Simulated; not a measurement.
Level of theory: DFT PBE, scalar-relativistic, plane waves, PAW. Settings: cutoff 420 eV, Γ-centred meshes spaced at most about 0.3 Å⁻¹, and about 0.25 Å⁻¹ or finer for metals (2π included), Gaussian smearing. No spin polarisation.

These are static total energies at zero pressure.

Two forms of SiAs4 were relaxed alike.

A.

```
Si As
1.0
    -2.99038    2.99038    2.99038
     2.99038   -2.99038    2.99038
     2.99038    2.99038   -2.99038
Si As
1 4
Cartesian
  0.0000 0.0000 0.0000
  1.4952 1.4952 1.4952
  -1.4952 1.4952 1.4952
  1.4952 1.4952 -1.4952
  1.4952 -1.4952 1.4952
```

B.

```
Si As
1.0
    -1.78011    2.81071    5.14317
     1.78011   -2.81071    5.14317
     1.78011    2.81071   -5.14317
Si As
1 4
Direct
  0.00000 0.00000 0.00000
  0.10189 0.34516 0.75672
  0.89811 0.65484 0.24328
  0.41156 0.65484 0.75672
  0.58844 0.34516 0.24328
```

Task: Which form is favoured at zero pressure, and by what margin per atom?

Result: B is lower, by 147 meV/atom. A has space group Im-3m (No. 229), 21.4 Å³/atom and no gap on its mesh; B has space group Immm (No. 71), 20.6 Å³/atom and no gap. Counting As atoms around Si (those within 1.25 times the shortest such distance or 1.15 times the sum of covalent radii, 1.27 where that leaves under three; the shortest distance is added where it exceeds 1.18 times the sum of covalent radii), A has Si 8 and B has Si 8 from 2.8 Å. The denser one is the lower, and pressure would at first widen the difference. Even the lower one lies +0.31 eV/atom against the reference forms of the elements (uncorrected), so neither is stable at this level. Both come from invented guesses. The lowest form computed isn't among them: it has space group P-3m1 (No. 164), 22.0 Å³/atom and lies 92 meV/atom below the best shown.

Cells relaxed within their symmetry can be saddle points. Some candidate types were left out of the draw beforehand, so a known form may be missing.
